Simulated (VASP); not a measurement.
# Mn (Pm-3m) in VASP: a series of runs

One crystal, Mn, is run at these levels: BLYP; tasks: single point.

All numbers are computed with VASP 6.6.1; they aren't measurements. Logs are shortened: lines on timing, memory, paths and dates and some standing lists are left out, and cuts for length are marked.

**1. Starting point**

Symmetry: Pm-3m, No. 221, cubic system. Conventional cell: a = 2.379 Å, b = 2.379 Å, c = 2.379 Å, α = 90.00°, β = 90.00°, γ = 90.00°. Around Mn (site symmetry m-3m) lie 6 Mn at 2.38 Å.

This isn't the form of Mn at room conditions, which is a 58-atom cubic cell.

**2. Single point, BLYP, collinear spin, typed start**

Contents of INCAR:

```
  AGGAC = 1.0
  AGGAX = 1.0
  ALDAC = 0.0
  ALDAX = 1.0
  ALGO = Fast
  EDIFF = 1E-7
  ENCUT = 520
  GGA = B5
  ISIF = 2
  ISMEAR = -1
  ISPIN = 2
  LASPH = True
  LCHARG = False
  LMAXMIX = 4
  LORBIT = 11
  LREAL = False
  LWAVE = False
  MAGMOM = 0.516
  NBANDS = 16
  NELM = 150
  PREC = Accurate
  SIGMA = 0.05
```

Contents of KPOINTS:

```
k-points
0
Gamma
  15 15 15
```

Contents of POSCAR:

```
Mn
1.0
    2.3790912240      0.0000000000      0.0000000000
    0.0000000000      2.3790912240      0.0000000000
    0.0000000000      0.0000000000      2.3790912240
Mn
1
Direct
    0.0000000000      0.0000000000      0.0000000000
```

Potentials or basis: VASP PAW PBE potentials, release 64 (Mn_pv).

The run is started by

```sh
> cat potpaw_PBE.64/Mn_pv/POTCAR > POTCAR
> mpirun -np 1 vasp_std > vasp.out
```

OUTCAR:

```text
EDIFF = 1E-7
   ENCUT = 520
   GGA = B5
   ISIF = 2
   ISMEAR = -1
   ISPIN = 2
   LASPH = True
   LORBIT = 11
   LREAL = False
   NELM = 150
   PREC = Accurate

 ion  position               nearest neighbor table
   1  0.000  0.000  0.000-

  LATTYP: Found a simple cubic cell.
 ALAT       =     2.3790912240

  Lattice vectors:

 A1 = (   2.3790912240,   0.0000000000,   0.0000000000)
 A2 = (   0.0000000000,   2.3790912240,   0.0000000000)
 A3 = (   0.0000000000,   0.0000000000,   2.3790912240)

Analysis of symmetry for initial positions (statically):
=====================================================================
 Subroutine PRICEL returns:
 Original cell was already a primitive cell.

 Routine SETGRP: Setting up the symmetry group for a
 simple cubic supercell.

 Subroutine GETGRP returns: Found 48 space group operations
 (whereof 48 operations were pure point group operations)
 out of a pool of 48 trial point group operations.

The static configuration has the point symmetry O_h .

Analysis of symmetry for dynamics (positions and initial velocities):
=====================================================================
 Subroutine PRICEL returns:
 Original cell was already a primitive cell.

 Routine SETGRP: Setting up the symmetry group for a
 simple cubic supercell.

 Subroutine GETGRP returns: Found 48 space group operations
 (whereof 48 operations were pure point group operations)
 out of a pool of 48 trial point group operations.

The dynamic configuration has the point symmetry O_h .

Analysis of structural, dynamic, and magnetic symmetry:
=====================================================================
 Subroutine PRICEL returns:
 Original cell was already a primitive cell.

 Routine SETGRP: Setting up the symmetry group for a
 simple cubic supercell.

 Subroutine GETGRP returns: Found 48 space group operations
 (whereof 48 operations were pure point group operations)
 out of a pool of 48 trial point group operations.

The overall configuration has the point symmetry O_h .

 Subroutine INISYM returns: Found 48 space group operations
 (whereof 48 operations are pure point group operations),
 and found     1 'primitive' translations

----------------------------------------------------------------------------------------

                                     Primitive cell

  volume of cell :      13.4658

  direct lattice vectors                    reciprocal lattice vectors
     2.379091224  0.000000000  0.000000000     0.420328565  0.000000000  0.000000000
     0.000000000  2.379091224  0.000000000     0.000000000  0.420328565  0.000000000
     0.000000000  0.000000000  2.379091224     0.000000000  0.000000000  0.420328565

  length of vectors
     2.379091224  2.379091224  2.379091224     0.420328565  0.420328565  0.420328565

  position of ions in fractional coordinates (direct lattice)
     0.000000000  0.000000000  0.000000000

  ion indices of the primitive-cell ions
   primitive index   ion index
                 1           1

----------------------------------------------------------------------------------------

 KPOINTS: k-points

Automatic generation of k-mesh.
 Grid dimensions read from file:
 generate k-points for:   15   15   15

 Generating k-lattice:

  Cartesian coordinates                     Fractional coordinates (reciprocal lattice)
     0.028021904  0.000000000  0.000000000     0.066666667  0.000000000  0.000000000
     0.000000000  0.028021904  0.000000000     0.000000000  0.066666667  0.000000000
     0.000000000  0.000000000  0.028021904     0.000000000  0.000000000  0.066666667

  Length of vectors
     0.028021904  0.028021904  0.028021904

  Shift w.r.t. Gamma in fractional coordinates (k-lattice)
     0.000000000  0.000000000  0.000000000

 Subroutine IBZKPT returns following result:
 ===========================================

 Found    120 irreducible k-points:

 Following reciprocal coordinates:
            Coordinates               Weight
  0.000000  0.000000  0.000000      1.000000
  0.066667  0.000000  0.000000      6.000000
  0.133333  0.000000  0.000000      6.000000
  0.200000  0.000000  0.000000      6.000000
  0.266667  0.000000  0.000000      6.000000
  0.333333  0.000000  0.000000      6.000000
[... 16 lines left out ...]
  0.266667  0.200000  0.000000     24.000000
  0.333333  0.200000  0.000000     24.000000
 [... further k-points ...]
   k-points           NKPTS =    120   k-points in BZ     NKDIM =    120   number of bands    NBANDS=     16
   number of dos      NEDOS =    301   number of ions     NIONS =      1
   total plane-waves  NPLWV =   5832
   dimension x,y,z NGX =    18 NGY =   18 NGZ =   18
   dimension x,y,z NGXF=    36 NGYF=   36 NGZF=   36
   ions per type =               1
   NGX,Y,Z   is equivalent  to a cutoff of  12.58, 12.58, 12.58 a.u.
   NGXF,Y,Z  is equivalent  to a cutoff of  25.16, 25.16, 25.16 a.u.
 SYSTEM =  unknown system
   PREC   = accura    normal or accurate (medium, high low for compatibility)
   ISTART =      0    job   : 0-new  1-cont  2-samecut
   ICHARG =      2    charge: 1-file 2-atom 10-const
   ISPIN  =      2    spin polarized calculation?
   LNONCOLLINEAR =      F non collinear calculations
   LSORBIT =      F    spin-orbit coupling
   LASPH  =      T    aspherical Exc in radial PAW
   ENCUT  =  520.0 eV  38.22 Ry    6.18 a.u.   4.42  4.42  4.42*2*pi/ulx,y,z
   NELM   =    150;   NELMIN=  2; NELMDL= -5     # of ELM steps
   EDIFF  = 0.1E-06   stopping-criterion for ELM
   LREAL  =      F    real-space projection
   EDIFFG = 0.1E-05   stopping-criterion for IOM
   NSW    =      0    number of steps for IOM
   IBRION =     -1    ionic relax: 0-MD 1-quasi-New 2-CG
   NFREE  =      0    steps in history (QN), initial steepest desc. (CG)
   ISIF   =      2    stress and relaxation
   ISYM   =      2    0-nonsym 1-usesym 2-fastsym
   POTIM  = 0.5000    time-step for ionic-motion
   TEBEG  =    0.0;   TEEND  =   0.0 temperature during run
   PSTRESS=    0.0 pullay stress
   NELECT =      13.0000    total number of electrons
   NUPDOWN=      -1.0000    fix difference up-down
   EMIN   =  10.00;   EMAX   =-10.00  energy-range for DOS
   EFERMI =   0.00;   METHOD = LEGACY
   ISMEAR =    -1;   SIGMA  =   0.05  broadening in eV -4-tet -1-fermi 0-gaus
   EFERMI_NEDOS =   21; number of points for ismear=-14 and -15
   IALGO  =     68    algorithm
   IMIX   =      4    mixing-type and parameters
     AMIX     =   0.40;   BMIX     =  1.00
     AMIX_MAG =   1.60;   BMIX_MAG =  1.00
  volume/ion in A,a.u.               =      13.47        90.87
  Fermi-wavevector in a.u.,A,eV,Ry     =   1.617999  3.057574 35.618964  2.617920
  Thomas-Fermi vector in A             =   2.712333
   LORBIT       =     11    0 simple, 1 ext, 2 COOP (PROOUT), +10 PAW based schemes
   GGA     = B5    functional components
   LHFCALC =     F    Hartree Fock is set to
   AEXX    =    0.0000 exact exchange contribution
   IVDW    =     0    specifies the selected vdW correction
   LEPSILON=     F    determine dielectric tensor
   LRPA    =     F    only Hartree local field effects (RPA)
 spin polarized calculation
 RMM-DIIS sequential band-by-band and
  energy-cutoff  :      520.00
  volume of cell :       13.47
 maximum number of plane-waves:       371
 NGX is ok and might be reduce to    18
   NGX =  9   NGY =  9   NGZ =  9

 number of electron      13.0000004 magnetization       0.8358911

 Free energy of the ion-electron system (eV)
  ---------------------------------------------------
  ext. energy  EPLUGINS =         0.00000000
  ---------------------------------------------------
  free energy    TOTEN  =        -7.05061888 eV

  energy without entropy =       -7.03586639  energy(sigma->0) =       -7.04324263

 E-fermi :   8.3410     XC(G=0): -11.9862

 val. band max:        8.3329595577   @ k =   0.4667   0.4667   0.1333
 cond. band min:       8.3428348130   @ k =   0.3333   0.0667   0.0667
 fundamental gap:      0.0098752553
 Fermi energy:         8.3410055626

 spin component 1

 k-point     1 :       0.0000    0.0000    0.0000
  band No.  band energies     occupation
      1     -39.6150      1.00000
      2     -39.6150      1.00000
      3     -39.6150      1.00000
      4       1.1055      1.00000
      5       5.0268      1.00000
      6       5.0268      1.00000
[... 8 lines left out ...]
     15      35.5203      0.00000
     16      39.4525      0.00000

 k-point     2 :       0.0667    0.0000    0.0000
  band No.  band energies     occupation
      1     -39.6413      1.00000
      2     -39.6128      1.00000
      3     -39.6128      1.00000
      4       1.2376      1.00000
      5       5.0507      1.00000
      6       5.1076      1.00000
[... 8 lines left out ...]
     15      36.1436      0.00000
     16      39.4935      0.00000

 k-point     3 :       0.1333    0.0000    0.0000
  band No.  band energies     occupation
      1     -39.7155      1.00000
      2     -39.6065      1.00000
      3     -39.6065      1.00000
      4       1.6217      1.00000
      5       5.1187      1.00000
      6       5.3438      1.00000
[... 8 lines left out ...]
     15      37.9871      0.00000
     16      39.8589      0.00000
[... 362 lines left out ...]
 k-point    23 :       0.2667    0.2000    0.0000
  band No.  band energies     occupation
      1     -39.9244      1.00000
      2     -39.7896      1.00000
      3     -39.5690      1.00000
      4       3.8481      1.00000
      5       5.7379      1.00000
      6       6.5999      1.00000
[... 8 lines left out ...]
     15      40.9968      0.00000
     16      41.5186      0.00000

 k-point    24 :       0.3333    0.2000    0.0000
  band No.  band energies     occupation
      1     -40.0391      1.00000
      2     -39.7777      1.00000
      3     -39.5589      1.00000
      4       4.4680      1.00000
      5       5.8069      1.00000
      6       6.7869      1.00000
[... 8 lines left out ...]
     15      40.2597      0.00000
     16      41.6476      0.00000

 [... further k-points ...]

 spin component 2

 k-point     1 :       0.0000    0.0000    0.0000
  band No.  band energies     occupation
      1     -38.6934      1.00000
      2     -38.6934      1.00000
      3     -38.6934      1.00000
      4       1.2076      1.00000
      5       5.4497      1.00000
      6       5.4498      1.00000
[... 8 lines left out ...]
     15      35.5570      0.00000
     16      40.6789      0.00000

 k-point     2 :       0.0667    0.0000    0.0000
  band No.  band energies     occupation
      1     -38.7208      1.00000
      2     -38.6911      1.00000
      3     -38.6911      1.00000
      4       1.3400      1.00000
      5       5.4746      1.00000
      6       5.5308      1.00000
[... 8 lines left out ...]
     15      36.2334      0.00000
     16      40.6922      0.00000

 k-point     3 :       0.1333    0.0000    0.0000
  band No.  band energies     occupation
      1     -38.7977      1.00000
      2     -38.6846      1.00000
      3     -38.6846      1.00000
      4       1.7260      1.00000
      5       5.5456      1.00000
      6       5.7661      1.00000
[... 8 lines left out ...]
     15      38.3880      0.00000
     16      40.8069      0.00000
[... 362 lines left out ...]
 k-point    23 :       0.2667    0.2000    0.0000
  band No.  band energies     occupation
      1     -39.0145      1.00000
      2     -38.8746      1.00000
      3     -38.6461      1.00000
      4       4.0162      1.00000
      5       6.1897      1.00000
      6       7.0433      1.00000
[... 8 lines left out ...]
     15      41.1085      0.00000
     16      41.7830      0.00000

 k-point    24 :       0.3333    0.2000    0.0000
  band No.  band energies     occupation
      1     -39.1333      1.00000
      2     -38.8623      1.00000
      3     -38.6357      1.00000
      4       4.7020      1.00000
      5       6.2846      1.00000
      6       7.2720      1.00000
[... 8 lines left out ...]
     15      40.3820      0.00000
     16      41.8974      0.00000

 [... further k-points ...]

------------------------ aborting loop because EDIFF is reached ----------------------------------------

  FORCE on cell =-STRESS in cart. coord.  units (eV):
  Direction    XX          YY          ZZ          XY          YZ          ZX
  --------------------------------------------------------------------------------------
  -------------------------------------------------------------------------------------
  Total       -0.8498799     -0.8498799     -0.8498799      0.0000000      0.0000000      0.0000000
  in kB     -101.1194814   -101.1194814   -101.1194814      0.0000000      0.0000000      0.0000000
  external PRESSURE =    -101.1194814 kB  Pullay stress =       0.0000000 kB

 VOLUME and BASIS-vectors are now :
 -----------------------------------------------------------------------------
  energy-cutoff  :      520.00
  volume of cell :       13.47
      direct lattice vectors                 reciprocal lattice vectors
     2.379091224  0.000000000  0.000000000     0.420328565  0.000000000  0.000000000
     0.000000000  2.379091224  0.000000000     0.000000000  0.420328565  0.000000000
     0.000000000  0.000000000  2.379091224     0.000000000  0.000000000  0.420328565

 POSITION                                       TOTAL-FORCE (eV/Angst)
 -----------------------------------------------------------------------------------
      0.00000      0.00000      0.00000         0.000000      0.000000      0.000000
 -----------------------------------------------------------------------------------
    total drift:                                0.000000      0.000000     -0.000000

  FREE ENERGIE OF THE ION-ELECTRON SYSTEM (eV)
  ---------------------------------------------------
  free  energy   TOTEN  =        -7.0506188845 eV

  energy  without entropy=       -7.0358663851  energy(sigma->0) =       -7.04324263

 total charge

# of ion       s       p       d       tot
------------------------------------------
    1        0.390   6.252   5.216  11.857

 magnetization (x)

# of ion       s       p       d       tot
------------------------------------------
    1       -0.003  -0.008   0.845   0.834
```

Wall time 35 s (1 thread of AMD EPYC 9R45 (Zen 5), shared host); peak memory 0.11 GiB.

What came out:

* Free energy: -7.0506 eV
* Pressure: -10.1 GPa
* Band gap on the k mesh: none (metal or under the smearing width)
* Net moment: 0.84 μB per cell
* Site moments: Mn +0.83 μB
* Valence electrons inside the program's atomic spheres: Mn 11.86

Caveat: the PAW data sets were made with another functional, which shifts forces and pressure a little.

**3. Single point, BLYP**

This run uses another cell than the first one, of 12.40 Å³/atom, 0.921 times its volume.

Contents of INCAR:

```
PREC = Accurate
ENCUT = 520
EDIFF = 1E-6
ISMEAR = -1
SIGMA = 0.1
LREAL = False
LASPH = True
NELM = 80
ALGO = Fast
ISIF = 2
LWAVE = False
LCHARG = False
GGA = B5
ALDAX = 1.0
AGGAX = 1.0
AGGAC = 1.0
ALDAC = 0.0
NBANDS = 12
```

Contents of KPOINTS:

```
regular mesh
0
Gamma
  22 22 22
```

Contents of POSCAR:

```
Mn
1.0
    2.3148400082      0.0000000000      0.0000000000
    0.0000000000      2.3148400082      0.0000000000
    0.0000000000      0.0000000000      2.3148400082
Mn
1
Direct
    0.0000000000      0.0000000000      0.0000000000
```

Potentials or basis: VASP PAW PBE potentials, release 64 (Mn_pv).

The run is started by

```sh
> cat potpaw_PBE.64/Mn_pv/POTCAR > POTCAR
> mpirun -np 1 vasp_std > vasp.out
```

Run time: 40 s. Hardware: 1 thread of Intel Xeon Platinum 8559C (Emerald Rapids), shared host; peak memory 0.15 GiB.

It converged, with:

```yaml
Free_energy: -7.1030 eV
Pressure: 0.3 GPa
Band_gap_on_the_k_mesh: none (metal or under the smearing width)
```

Levels at points of the mesh, in eV from the Fermi level:
```tsv
k point	band 2	band 3	band 4	band 5	band 6	band 7	band 8	band 9	band 10	band 11
(0.00, 0.00, 0.00)	-47.56	-47.56	-7.59	-3.51	-3.51	1.56	1.56	1.56	19.97	19.97
(0.50, 0.00, 0.00)	-47.49	-47.49	-3.49	-2.85	-0.69	-0.15	-0.15	1.71	6.31	22.36
(0.50, 0.50, 0.00)	-48.23	-47.43	-4.55	-2.21	0.21	0.21	2.66	6.02	6.02	12.77
(0.50, 0.50, 0.50)	-48.13	-48.13	-3.15	-3.15	-3.15	2.76	2.76	12.44	13.56	13.56
```

Caveat: the PAW data sets were made with another functional, which shifts forces and pressure a little; the run has no spin polarisation.
